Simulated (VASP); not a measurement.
# Si63C64 (a cell with a defect) in VASP: relaxation of the atoms with PBE

Aim: the relaxation of the atoms of Si63C64 (a cell with a defect) with PBE.

Program: VASP 6.6.1. These are calculated values, not measurements. Logs are shortened: lines on timing, memory, paths and dates and some standing lists are left out, and cuts for length are marked.

## Step 1: Starting point

The cell holds a defect, 127 atoms: a = 12.376 Å, b = 12.376 Å, c = 10.130 Å, α = 90.00°, β = 90.00°, γ = 120.00°.

The cell was built by a generator and needn't be a form met in nature.

## Step 2: Relaxation of the atoms, PBE, collinear spin, ferromagnetic start

INCAR

```
SYSTEM = Si63C64
PREC = Accurate
ENCUT = 420
EDIFF = 1E-5
ISMEAR = 0
SIGMA = 0.01
LREAL = Auto
LASPH = .TRUE.
NELM = 60
ALGO = Fast
ISIF = 2
LWAVE = .FALSE.
LCHARG = .FALSE.
ISPIN = 2
MAGMOM = 0 0 0 0 0 0 0 0 0 0 0 0 0 0 0 0 0 0 0 0 0 0 0 0 0 0 0 0 0 0 0 0 0 0 0 0 0 0 0 0 0 0 0 0 0 0 0 0 0 0 0 0 0 0 0 0 0 0 0 0 0 0 0 0.75 0 0 0.75 0 0 0 0 0 0 0 0 0 0 0 0 0 0 0 0 0 0 0 0 0 0 0 0 0 0 0 0 0 0 0 0 0 0 0 0 0 0 0 0 0 0 0 0 0 0 0 0.75 0 0 0 0 0 0 0 0 0 0 0 0.75
LORBIT = 11
NUPDOWN = 3
GGA = PE
IBRION = 2
NSW = 40
EDIFFG = -0.01
NELECT = 509
ISYM = 0
NCORE = 4
```

KPOINTS

```
Automatic mesh
0
G
  1 1 1
  0 0 0
```

POSCAR

```
Si63C64
1.0
   12.3760000000      0.0000000000      0.0000000000
   -6.1880000000     10.7179303972      0.0000000000
    0.0000000000      0.0000000000     10.1300000000
Si C
63 64
Direct
    0.0833333333      0.1666666667      0.2500000000
    0.0000000000      0.0000000000      0.5000000000
    0.1666666667      0.0833333333      0.7500000000
    0.0000000000      0.2500000000      0.0000000000
    0.0833333333      0.4166666667      0.2500000000
    0.0000000000      0.2500000000      0.5000000000
[... 119 lines left out ...]
    0.7500000000      0.7500000000      0.6875000000
    0.9166666667      0.8333333333      0.9375000000
```

Potentials or basis: VASP PAW PBE potentials, release 64 (Si, C).

The run is started by

```sh
cat potpaw_PBE.64/Si/POTCAR potpaw_PBE.64/C/POTCAR > POTCAR
mpirun -np 8 vasp_gam > vasp.out
```

OUTCAR:

```text
SYSTEM = Si63C64
   PREC = Accurate
   ENCUT = 420
   EDIFF = 1E-5
   ISMEAR = 0
   LREAL = Auto
   LASPH = .TRUE.
   NELM = 60
   ISIF = 2
   ISPIN = 2
   LORBIT = 11
   NUPDOWN = 3
   GGA = PE
   IBRION = 2
   NSW = 40
   EDIFFG = -0.01
   NELECT = 509
   ISYM = 0

 ion  position               nearest neighbor table
   1  0.083  0.167  0.250-  68 1.90  64 1.90  84 1.90  65 1.90   5 3.09  13 3.09  21 3.09  61 3.09
                            49 3.09  17 3.09   6 3.10   4 3.10   2 3.10  20 3.10  22 3.10
   2  0.000  0.000  0.500-  77 1.90  65 1.90 125 1.90  66 1.90   6 3.09  14 3.09  22 3.09  62 3.09
                            50 3.09  18 3.09  51 3.10  13 3.10   1 3.10  63 3.10   3 3.10  61 3.10
   3  0.167  0.083  0.750-  82 1.90  86 1.90  66 1.90  67 1.90   7 3.09  15 3.09  23 3.09  63 3.09
                            51 3.09  19 3.09  16 3.10  18 3.10  22 3.10  20 3.10   2 3.10
   4  0.000  0.250  0.000- 119 1.90 115 1.90  71 1.90  68 1.90  24 3.09  48 3.09   8 3.09  20 3.09
                            52 3.09   1 3.10  55 3.10   5 3.10  51 3.10  49 3.10   7 3.10
   5  0.083  0.417  0.250-  72 1.90  68 1.90  88 1.90  69 1.90   1 3.09   9 3.09  25 3.09  49 3.09
                            21 3.09  53 3.09   8 3.10  10 3.10   6 3.10   4 3.10  24 3.10  26 3.10
   6  0.000  0.250  0.500-  65 1.90  69 1.90 113 1.90  70 1.90   2 3.09  10 3.09  26 3.09  50 3.09
                            22 3.09  54 3.09   1 3.10  55 3.10   5 3.10  51 3.10   7 3.10  49 3.10
   7  0.167  0.333  0.750-  86 1.90  90 1.90  70 1.90  71 1.90   3 3.09  11 3.09  27 3.09  51 3.09
                            23 3.09  55 3.09  20 3.10  22 3.10  26 3.10  24 3.10   6 3.10   4 3.10
   8  0.000  0.500  0.000- 123 1.90 119 1.90  75 1.90  72 1.90   4 3.09  12 3.09  28 3.09  52 3.09
                            24 3.09  56 3.09   5 3.10  59 3.10   9 3.10  55 3.10  53 3.10  11 3.10
   9  0.083  0.667  0.250-  76 1.90  72 1.90  92 1.90  73 1.90   5 3.09  13 3.09  29 3.09  53 3.09
[... 159 lines left out ...]
 114  0.750  0.000  0.688-  35 1.90  47 1.90  51 1.90  50 1.90
 115  0.917  0.083  0.938-   4 1.90  48 1.90  51 1.90
 116  0.750  0.250  0.188-  49 1.90  53 1.90  33 1.90  52 1.90
 117  0.833  0.417  0.438-  58 1.90  54 1.90  10 1.90  53 1.90
 118  0.750  0.250  0.688-  39 1.90  35 1.90  55 1.90  54 1.90
 119  0.917  0.333  0.938-   4 1.90   8 1.90  52 1.90  55 1.90
 120  0.750  0.500  0.188-  53 1.90  57 1.90  37 1.90  56 1.90
 121  0.833  0.667  0.438-  62 1.90  58 1.90  14 1.90  57 1.90
 122  0.750  0.500  0.688-  43 1.90  39 1.90  59 1.90  58 1.90
 123  0.917  0.583  0.938-   8 1.90  12 1.90  56 1.90  59 1.90
 124  0.750  0.750  0.188-  57 1.90  61 1.90  41 1.90  60 1.90
 125  0.833  0.917  0.438-  50 1.90  62 1.90   2 1.90  61 1.90
 126  0.750  0.750  0.688-  47 1.90  43 1.90  63 1.90  62 1.90
 127  0.917  0.833  0.938-  12 1.90  60 1.90  63 1.90

IMPORTANT INFORMATION: All symmetrisations will be switched off!
NOSYMM: (Re-)initialisation of all symmetry stuff for point group C_1.

----------------------------------------------------------------------------------------

                                     Primitive cell

  volume of cell :    1343.6949

  direct lattice vectors                    reciprocal lattice vectors
    12.376000000  0.000000000  0.000000000     0.080801551  0.046650797  0.000000000
    -6.188000000 10.717930397  0.000000000     0.000000000  0.093301595  0.000000000
     0.000000000  0.000000000 10.130000000     0.000000000  0.000000000  0.098716683

  length of vectors
    12.376000000 12.376000000 10.130000000     0.093301595  0.093301595  0.098716683

  position of ions in fractional coordinates (direct lattice)
     0.083333333  0.166666667  0.250000000
     0.000000000  0.000000000  0.500000000
     0.166666667  0.083333333  0.750000000
     0.000000000  0.250000000  0.000000000
     0.083333333  0.416666667  0.250000000
     0.000000000  0.250000000  0.500000000
[... 119 lines left out ...]
     0.750000000  0.750000000  0.687500000
     0.916666667  0.833333333  0.937500000

  ion indices of the primitive-cell ions
   primitive index   ion index
                 1           1
                 2           2
                 3           3
                 4           4
                 5           5
                 6           6
[... 70 lines left out ...]
                77          77
                78          78
   k-points           NKPTS =      1   k-points in BZ     NKDIM =      1   number of bands    NBANDS=    320
   number of dos      NEDOS =    301   number of ions     NIONS =    127
   total plane-waves  NPLWV = 493920
   dimension x,y,z NGX =    84 NGY =   84 NGZ =   70
   dimension x,y,z NGXF=   168 NGYF=  168 NGZF=  140
   ions per type =              63  64
   NGX,Y,Z   is equivalent  to a cutoff of  11.28, 11.28, 11.49 a.u.
[... 22 lines left out ...]
   NELECT =     509.0000    total number of electrons
   NUPDOWN=       3.0000    fix difference up-down
   EMIN   =  10.00;   EMAX   =-10.00  energy-range for DOS
   EFERMI =   0.00;   METHOD = LEGACY
   ISMEAR =     0;   SIGMA  =   0.01  broadening in eV -4-tet -1-fermi 0-gaus
   EFERMI_NEDOS =   21; number of points for ismear=-14 and -15
   IALGO  =     68    algorithm
   IMIX   =      4    mixing-type and parameters
     AMIX     =   0.40;   BMIX     =  1.00
     AMIX_MAG =   1.60;   BMIX_MAG =  1.00
  volume/ion in A,a.u.               =      10.58        71.40
  Fermi-wavevector in a.u.,A,eV,Ry     =   1.184533  2.238443 19.090588  1.403119
  Thomas-Fermi vector in A             =   2.320745
   LORBIT       =     11    0 simple, 1 ext, 2 COOP (PROOUT), +10 PAW based schemes
   GGA     = PE    functional components
   LHFCALC =     F    Hartree Fock is set to
   AEXX    =    0.0000 exact exchange contribution
   IVDW    =     0    specifies the selected vdW correction
   LEPSILON=     F    determine dielectric tensor
   LRPA    =     F    only Hartree local field effects (RPA)
 conjugate gradient relaxation of ions
 spin polarized calculation
 RMM-DIIS sequential band-by-band and
 Gauss-broadening in eV      SIGMA  =   0.01
  energy-cutoff  :      420.00
  volume of cell :     1343.69
 maximum number of plane-waves:     13172
 NGX is ok and might be reduce to    84
   NGX = 41   NGY = 41   NGZ = 33

--------------------------------------- Ionic step        1  -------------------------------------------

 number of electron     508.9999999 magnetization       2.9999999

 Free energy of the ion-electron system (eV)
  ---------------------------------------------------
  ext. energy  EPLUGINS =         0.00000000
  ---------------------------------------------------
  free energy    TOTEN  =      -937.97743137 eV

  energy without entropy =     -937.97743137  energy(sigma->0) =     -937.97743137

------------------------ aborting loop because EDIFF is reached ----------------------------------------

  FORCE on cell =-STRESS in cart. coord.  units (eV):
  Direction    XX          YY          ZZ          XY          YZ          ZX
  --------------------------------------------------------------------------------------
  -------------------------------------------------------------------------------------
  Total        8.4259264      8.4259301     -0.9889799     -0.0000753     -0.0000066      0.0000556
  in kB       10.0467956     10.0468000     -1.1792269     -0.0000898     -0.0000078      0.0000664
  external PRESSURE =       6.3047895 kB  Pullay stress =       0.0000000 kB
[... 464 lines left out ...]
  FREE ENERGIE OF THE ION-ELECTRON SYSTEM (eV)
  ---------------------------------------------------
  free  energy   TOTEN  =      -938.5499878526 eV

  energy  without entropy=     -938.5499878526  energy(sigma->0) =     -938.54998785

[... ionic steps 4 to 13 ...]

--------------------------------------- Ionic step       14  -------------------------------------------

 number of electron     509.0000011 magnetization       2.9999999

------------------------ aborting loop because EDIFF is reached ----------------------------------------
[... 317 lines left out ...]
--------------------------------------- Ionic step       16  -------------------------------------------

 number of electron     509.0000011 magnetization       2.9999999

 Free energy of the ion-electron system (eV)
  ---------------------------------------------------
  ext. energy  EPLUGINS =         0.00000000
  ---------------------------------------------------
  free energy    TOTEN  =      -938.84921071 eV

  energy without entropy =     -938.84921071  energy(sigma->0) =     -938.84921071

 E-fermi :   7.9097     XC(G=0): -11.2328

 val. band max:        8.3441214039   @ k =   0.0000   0.0000   0.0000
 cond. band min:       9.1963343066   @ k =   0.0000   0.0000   0.0000
 fundamental gap:      0.8522129027
 Fermi energy:         8.4572896475

 spin component 1

 k-point     1 :       0.0000    0.0000    0.0000
  band No.  band energies     occupation
      1      -7.5118      1.00000
      2      -6.5159      1.00000
      3      -6.5019      1.00000
      4      -6.5019      1.00000
      5      -6.4543      1.00000
      6      -6.4543      1.00000
[... 258 lines left out ...]
    265      11.5108      0.00000
    266      11.5705      0.00000
 Fermi energy:         7.9096891833

 spin component 2

 k-point     1 :       0.0000    0.0000    0.0000
  band No.  band energies     occupation
      1      -7.4962      1.00000
      2      -6.5136      1.00000
      3      -6.4934      1.00000
      4      -6.4934      1.00000
      5      -6.4282      1.00000
      6      -6.4282      1.00000
[... 258 lines left out ...]
    265      11.5163      0.00000
    266      11.5757      0.00000
 [bands above 266 left out]

------------------------ aborting loop because EDIFF is reached ----------------------------------------

  FORCE on cell =-STRESS in cart. coord.  units (eV):
  Direction    XX          YY          ZZ          XY          YZ          ZX
  --------------------------------------------------------------------------------------
  -------------------------------------------------------------------------------------
  Total       15.3433857     15.3433674      2.7962882      0.0000780      0.0000001      0.0000553
  in kB       18.2949449     18.2949231      3.3342015      0.0000930      0.0000001      0.0000660
  external PRESSURE =      13.3080231 kB  Pullay stress =       0.0000000 kB
[... 142 lines left out ...]
  FREE ENERGIE OF THE ION-ELECTRON SYSTEM (eV)
  ---------------------------------------------------
  free  energy   TOTEN  =      -938.8492107106 eV

  energy  without entropy=     -938.8492107106  energy(sigma->0) =     -938.84921071

 reached required accuracy - stopping structural energy minimisation

 total charge

# of ion       s       p       d       tot
------------------------------------------
    1        0.704   0.974   0.000   1.678
    2        0.701   0.952   0.000   1.653
    3        0.704   0.973   0.000   1.678
    4        0.704   0.975   0.000   1.679
    5        0.705   0.965   0.000   1.670
    6        0.703   0.969   0.000   1.672
[... 119 lines left out ...]
  126        0.834   1.710   0.000   2.544
  127        0.862   1.629   0.000   2.491
--------------------------------------------------
tot         97.867 169.856   0.000 267.724

 magnetization (x)

# of ion       s       p       d       tot
------------------------------------------
    1       -0.002  -0.004   0.000  -0.006
    2        0.000  -0.001   0.000  -0.001
    3       -0.002  -0.004   0.000  -0.006
    4       -0.002  -0.004   0.000  -0.007
    5       -0.000  -0.000   0.000  -0.000
    6        0.000   0.001   0.000   0.001
[... 119 lines left out ...]
  126        0.001   0.009   0.000   0.009
  127        0.022   0.277   0.000   0.298
--------------------------------------------------
tot          0.095   1.431   0.000   1.526
```

It took 9.4 min on 8 MPI ranks of AMD EPYC 9R45 (Zen 5), shared host; peak memory 0.33 GiB.

What came out:

| Item | Value |
| --- | --- |
| Free energy | -938.8492 eV |
| Energy gained by relaxing | 6.9 meV/atom |
| Ionic steps | 16 |
| Largest force after relaxing | 0.007 eV/Å |
| Net moment | 3.00 μB per cell |
| Site moments | Si -0.01, -0.00, +0.00, +0.01; C +0.31, +0.02, +0.03, +0.30, +0.00, +0.01, -0.00 μB |
| Valence electrons inside the program's atomic spheres | Si 1.68, 1.65, 1.67; C 2.49, 2.54, 2.53 |

Forces on the atoms (eV/Å):
```
Si   0.000  0.002  0.003
Si   0.000  0.000  0.003
Si  -0.001 -0.001  0.002
Si   0.002 -0.001 -0.002
Si  -0.001 -0.002  0.001
Si  -0.002  0.000  0.002
Si   0.000 -0.003 -0.002
Si  -0.006 -0.003  0.001
Si  -0.002  0.000  0.001
Si  -0.003 -0.002  0.001
Si  -0.004 -0.002 -0.003
Si   0.000  0.002 -0.002
Si   0.001 -0.001  0.003
Si  -0.001 -0.001  0.003
Si  -0.002  0.001 -0.002
Si  -0.001 -0.001 -0.002
Si   0.000  0.000  0.002
Si   0.001  0.002  0.003
Si  -0.003 -0.001  0.001
Si  -0.002 -0.001 -0.002
Si   0.001 -0.002  0.001
Si   0.002  0.000  0.002
Si  -0.003 -0.002  0.001
Si   0.000 -0.004 -0.002
Si   0.000  0.000 -0.005
Si   0.000 -0.002 -0.004
Si   0.004 -0.002 -0.003
Si  -0.003  0.002 -0.002
Si  -0.001  0.002  0.001
Si  -0.002  0.001 -0.004
Si   0.000  0.005 -0.003
Si   0.000  0.007  0.001
Si   0.000  0.004  0.003
Si   0.000  0.003  0.001
Si   0.003 -0.001  0.001
Si  -0.001  0.000  0.002
Si   0.003 -0.002  0.003
Si   0.004  0.002  0.000
Si   0.000  0.000 -0.004
Si   0.006 -0.003  0.001
Si   0.002  0.000  0.001
Si   0.003 -0.002  0.001
Si   0.000  0.003  0.001
Si   0.003  0.002 -0.002
Si   0.001  0.002  0.001
Si   0.002  0.001 -0.004
Si   0.002  0.001 -0.002
Si   0.001 -0.001 -0.002
Si   0.000  0.000  0.002
Si  -0.001  0.002  0.002
Si   0.001 -0.001  0.002
Si   0.001 -0.001  0.002
Si  -0.003 -0.002  0.003
Si  -0.004  0.002  0.000
Si   0.003 -0.002  0.001
Si   0.000  0.001  0.002
Si   0.000  0.000  0.002
Si   0.000 -0.005  0.000
Si   0.000  0.003  0.001
Si   0.000  0.002 -0.002
Si  -0.002 -0.001  0.003
Si   0.001 -0.001  0.002
Si   0.000  0.001  0.002
C    0.000  0.000  0.004
C    0.000 -0.003  0.003
C    0.000  0.000  0.002
C    0.000  0.000  0.004
C    0.000 -0.002  0.001
C    0.001 -0.002 -0.003
C   -0.001  0.001 -0.001
C    0.000  0.003  0.001
C    0.003  0.001 -0.002
C   -0.001  0.002 -0.003
C   -0.001 -0.001 -0.001
C    0.002  0.001  0.001
C   -0.002  0.001  0.001
C   -0.003  0.002  0.003
C    0.001 -0.001 -0.001
C    0.003 -0.002  0.001
C   -0.002  0.001  0.001
C   -0.004 -0.002 -0.002
C    0.002  0.000 -0.001
C    0.000 -0.001  0.001
C    0.000 -0.002  0.001
C   -0.001 -0.002 -0.003
C    0.001  0.001 -0.001
C    0.000  0.000  0.001
C    0.000  0.000 -0.006
C    0.000  0.000 -0.002
C    0.000  0.000  0.001
C   -0.002  0.001  0.001
C    0.000  0.000 -0.006
C   -0.002  0.000 -0.003
C    0.000  0.000  0.001
C    0.000 -0.003  0.001
C    0.000 -0.003 -0.002
C    0.000 -0.006  0.000
C    0.000  0.001 -0.001
C    0.000  0.000  0.001
C    0.001  0.000 -0.002
C   -0.006  0.003  0.000
C   -0.001 -0.001  0.001
C    0.000  0.000  0.005
C   -0.003  0.001 -0.002
C    0.001  0.002 -0.003
C    0.001 -0.001 -0.001
C   -0.001  0.000  0.001
C    0.000  0.000 -0.006
C    0.002  0.000 -0.003
C    0.000  0.000  0.001
C   -0.003 -0.002  0.001
C    0.002  0.001  0.001
C    0.004 -0.002 -0.002
C   -0.002  0.000 -0.001
C    0.000  0.000  0.004
C   -0.001  0.000 -0.002
C    0.006  0.003  0.000
C    0.001 -0.001  0.001
C    0.000  0.000  0.001
C    0.000 -0.001 -0.002
C    0.000  0.004 -0.002
C    0.000  0.001  0.001
C    0.001  0.000  0.001
C    0.002  0.001  0.001
C    0.003  0.002  0.003
C   -0.001 -0.001 -0.001
C    0.000  0.000  0.004
```

Step by step:
```
step  energy change (eV)  largest force (eV/Å)  pressure (GPa)
   1              0.0000                1.9404            0.63
   2             -0.3844                1.1506            1.05
   3             -0.5726                0.8461            0.85
   4             -0.7488                0.4148            1.04
   5             -0.7545                0.3278            1.08
   6             -0.8369                0.1712            1.22
   7             -0.8371                0.1809            1.23
   8             -0.8620                0.1143            1.29
   9             -0.8620                0.1144            1.29
  10             -0.8697                0.0472            1.32
  11             -0.8697                0.0451            1.32
  12             -0.8712                0.0343            1.32
  13             -0.8712                0.0343            1.32
  14             -0.8717                0.0131            1.33
  15             -0.8717                0.0113            1.33
  16             -0.8718                0.0066            1.33
```

Caveat: the cell carries a net charge on a neutralising background, which shifts energy and pressure; the cell is charged against a uniform background, so pressure and absolute levels hang on convention; the cutoff is under 1.25 times the usual one of these potentials, so pressure, stress and relaxed cells hold a basis-set (Pulay) error; the total moment is fixed, so each spin has its own Fermi level.
